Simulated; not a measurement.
Level of theory: DFT PBE, scalar-relativistic, plane waves, PAW. All cells share a 420 eV cutoff and Γ-centred k meshes spaced at most about 0.3 Å⁻¹ (2π included). No spin polarisation.

These are static total energies at zero pressure.

Question: Which of these relaxed structures of ZnCdS2 is the lowest in energy?
A.

```xyz
8
Lattice="3.2142 -3.1892 0.0000 3.2142 3.1892 0.0000 -0.0302 0.0000 8.8942" Properties=species:S:1:pos:R:3 pbc="T T T"
Zn    2.7673   -0.4292    8.8342
Zn    2.7824    0.4292    4.3871
Cd    5.9543   -0.4310    6.7497
Cd    5.9694    0.4310    2.3026
S     0.5523   -0.4172    4.4168
S     0.5372    0.4172    8.8639
S     3.4937    0.1792    6.6817
S     3.5088   -0.1792    2.2346
```

B.

```xyz
4
Lattice="4.0061 0.0000 0.0000 -2.0031 3.4694 0.0000 0.0000 0.0000 6.6239" Properties=species:S:1:pos:R:3 pbc="T T T"
Zn    0.0000    0.0000    6.6232
Cd    0.0000    2.3130    3.3498
S     0.0000    2.3130    5.9055
S     0.0000    0.0000    2.3505
```

Answer: B. The other, A, lies 168 meV/atom higher. Forms: B P3m1; A Cc. Counting S atoms around Cd and Zn (those within 1.25 times the shortest such distance or 1.15 times the sum of covalent radii): B has Zn 4, Cd 4; A has Zn 4, Cd 4. Origin: A, invented, then shaken at random and relaxed again; B, reached from a Materials Project cell. The lowest form computed isn't among them: it has Zn and Cd ordered on zinc blende sites, space group P-4m2 (No. 115), 22.9 Å³/atom and lies 15 meV/atom below the best shown.

Cells relaxed within their symmetry can be saddle points. Some types were kept out of the candidates beforehand, so the set may lack a known form.
